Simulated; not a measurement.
Molecular dynamics on a 2×2×1 supercell (16 atoms) of Ga2SbP (ordering on wurtzite), relaxed with r2SCAN. Forces come from PBEsol: a Langevin thermostat at fixed volume, 1700 K, steps of 3 fs. Classical nuclei, no spin polarisation; a few dozen steps show the first response, not equilibrium. The structure comes from a prototype and may be hypothetical.

```yaml
crystal:
  lattice:
    - [8.1710381533, 0.0, 0.0]
    - [-4.0855190767, 7.0763266161, 0.0]
    - [0.0, 0.0, 6.7573349523]
  atoms:
    - { symbol: P, position: [0.3333333333, 0.1666666667, -0.0007748173] }
    - { symbol: Sb, position: [0.1666666667, 0.3333333333, 0.4973796802] }
    - { symbol: Ga, position: [0.3333333333, 0.1666666667, 0.6488041178] }
    - { symbol: Ga, position: [0.1666666667, 0.3333333333, 0.1045910194] }
    - { symbol: P, position: [0.3333333333, 0.6666666667, -0.0007748173] }
    - { symbol: Sb, position: [0.1666666667, 0.8333333333, 0.4973796802] }
    - { symbol: Ga, position: [0.3333333333, 0.6666666667, 0.6488041178] }
    - { symbol: Ga, position: [0.1666666667, 0.8333333333, 0.1045910194] }
    - { symbol: P, position: [0.8333333333, 0.1666666667, -0.0007748173] }
    - { symbol: Sb, position: [0.6666666667, 0.3333333333, 0.4973796802] }
    - { symbol: Ga, position: [0.8333333333, 0.1666666667, 0.6488041178] }
    - { symbol: Ga, position: [0.6666666667, 0.3333333333, 0.1045910194] }
    - { symbol: P, position: [0.8333333333, 0.6666666667, -0.0007748173] }
    - { symbol: Sb, position: [0.6666666667, 0.8333333333, 0.4973796802] }
    - { symbol: Ga, position: [0.8333333333, 0.6666666667, 0.6488041178] }
    - { symbol: Ga, position: [0.6666666667, 0.8333333333, 0.1045910194] }
kpoints:
  mp_grid: { grid: [3, 3, 2] }
hamiltonian:
  xc: pbesol
scf:
  occupations: { method: fermi_dirac, width: 0.146 }
md:
  ensemble: nvt_langevin
  temperature: 1700
  timestep: 3.0
  n_steps: 20
  initial_velocities: maxwell_boltzmann
  seed: 3944
```

Command: `dft run input.yaml --threads 4 --pin off --max-ram 3686MiB --backend cpu --events-out ev --progress --plain --runs-dir out`. It took 7.3 min on 4 threads of Arm Neoverse N1, with other jobs on the host, load about 0.7 per core; peak host memory 1.7 GiB.

| step | t (fs) | T (K) | free energy F from step 0 (meV/atom) | kinetic energy (meV/atom) | largest force (eV/Å) |
| --- | --- | --- | --- | --- | --- |
| 0 | 0 | 1594 | 0.0 | 206.0 | 0.11 |
| 1 | 3 | 1714 | 3.2 | 221.5 | 0.67 |
| 2 | 6 | 1587 | 13.5 | 205.1 | 1.33 |
| 3 | 9 | 1391 | 29.7 | 179.8 | 2.00 |
| 4 | 12 | 1253 | 50.4 | 161.9 | 2.65 |
| 5 | 15 | 904 | 71.3 | 116.9 | 3.13 |
| 6 | 18 | 995 | 87.8 | 128.6 | 3.30 |
| 7 | 21 | 900 | 98.5 | 116.4 | 3.28 |
| 8 | 24 | 1130 | 102.9 | 146.0 | 3.63 |
| 9 | 27 | 963 | 105.0 | 124.4 | 3.87 |
| 10 | 30 | 944 | 106.0 | 122.0 | 3.91 |
| 11 | 33 | 1110 | 104.9 | 143.5 | 3.72 |
| 12 | 36 | 1071 | 103.4 | 138.5 | 3.45 |
| 13 | 39 | 1085 | 102.3 | 140.2 | 3.10 |
| 14 | 42 | 1085 | 101.6 | 140.2 | 2.66 |
| 15 | 45 | 1153 | 101.8 | 149.0 | 2.30 |
| 16 | 48 | 1180 | 102.0 | 152.5 | 2.18 |
| 17 | 51 | 1130 | 102.5 | 146.0 | 1.98 |
| 18 | 54 | 1159 | 103.8 | 149.8 | 2.07 |
| 19 | 57 | 1155 | 105.4 | 149.3 | 2.18 |
| 20 | 60 | 1271 | 108.1 | 164.2 | 2.26 |

The temperature starts at 1594 K, is lowest at step 7 (900 K, 21 fs) and ends at 1271 K. The thermostat hasn't had time to restore it. The atoms start on their lattice sites with kinetic energy alone, so much of it first passes into potential energy. By the last step the atoms have moved 0.26 Å in the root mean square, the drift of the whole cell taken out, 0.39 Å at most.

Positions (Å) and forces (eV/Å) at step 20:
```
P    1.819   1.303   0.112     1.213  -0.611  -1.083
Sb   0.216   2.399   3.176     0.006   0.860   0.360
Ga   2.145   1.044   4.365    -0.329   0.630   0.860
Ga  -0.204   2.443   0.462    -0.599  -0.254   0.372
P   -0.089   4.842   0.168     0.098  -0.137  -0.939
Sb  -2.254   5.901   3.187     0.270  -0.753   1.195
Ga  -0.137   4.899   4.472    -0.387  -0.675  -0.128
Ga  -2.197   5.845   0.587     0.668   1.101   0.059
P    5.953   1.014  -0.308     0.095   1.861   1.279
Sb   4.179   2.265   3.316    -1.205   1.040  -0.002
Ga   6.277   1.390   4.167     1.052  -0.763   0.299
Ga   4.074   2.530   0.688    -0.207  -1.597  -0.077
P    4.000   4.767   0.184    -0.691   0.356  -0.442
Sb   2.021   5.944   3.626     0.421  -0.052  -0.765
Ga   4.094   4.640   4.636    -0.162  -0.117  -1.177
Ga   2.019   6.111   0.930    -0.244  -0.889   0.190
```
